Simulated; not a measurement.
B4SbN3 as one 8-atom ordering (Pmm2) on the zincblende lattice (it has left that coordination), relaxed with r2SCAN. Space group Pmm2 (No. 25), orthorhombic; a = 2.663 Å, b = 6.598 Å, c = 3.892 Å in the conventional setting, 8.55 Å³ an atom. Around N lie 4 B at 1.57–2.11 Å; around B lie 3 N at 1.57–1.58 Å and 1 Sb at 2.34 Å; around N lie 4 B at 1.58–1.62 Å; around B lie 4 N at 1.60–1.62 Å; around Sb lie 6 B at 2.30–2.42 Å and 2 Sb at 2.66 Å; around B lie 2 N at 2.11 Å and 4 Sb at 2.30–2.42 Å.

```
N B Sb
1.0
     2.66331    0.00000    0.00000
     0.00000    6.59797    0.00000
     0.00000    0.00000    3.89175
N B Sb
3 4 1
Direct
  0.00000 0.18349 0.00315
  0.50000 0.00000 0.50846
  0.00000 0.81651 0.00315
  0.50000 0.17278 0.79028
  0.00000 0.00000 0.27186
  0.50000 0.82722 0.79028
  0.00000 0.50000 0.07598
  0.50000 0.50000 0.55684
```

The questions ask for values computed with an electronic-structure code on this geometry. The cell comes from a prototype generator: it can be a known phase or a hypothetical one. No magnetic order is allowed.

Given (10×4×6 mesh): With PBE the bands overlap by 3.28 eV (counted from 1, band 21 peaks at T and band 22 bottoms out at X–U (0.80 of the way from X)): no gap.

Problem. What does PBE+SOC give for the gap (10×4×6 mesh)?

Solution. PBE+SOC gives no gap: the lowest nominally empty band dips 3.27 eV below the top of the last filled one (its bottom at X–U (0.80 of the way from X), the top at T), so the cell is a metal or semimetal at this level.

Problem. What does r2SCAN give for the gap (10×4×6 mesh)?

Solution. With r2SCAN the bands overlap by 3.51 eV (counted from 1, band 21 peaks at T and band 22 bottoms out at X–U (0.67 of the way from X)): no gap.

Problem. What do these levels agree on?

Solution. No level opens a gap, but no hybrid is among them, and semilocal functionals can close a real gap.

Only the levels marked +SOC include spin-orbit coupling.

Time and hardware: 5 timed runs behind this (inputs of 8 atoms) needed 8.9 to 68 s of wall time each (median 43 s), on 4 threads of Arm Neoverse V1. Among them: PBE band structure, 8.9 s; r2SCAN single point, 12 s; r2SCAN relaxation, 47 s; PBE relaxation, 68 s. Launch command: `dft run input.yaml --threads 4 --pin off --max-ram 6451MiB --backend cpu --events-out ev --progress --plain --runs-dir out`. This isn't a like-for-like benchmark. The hosts were shared, so the times are rough. The program was a development build.
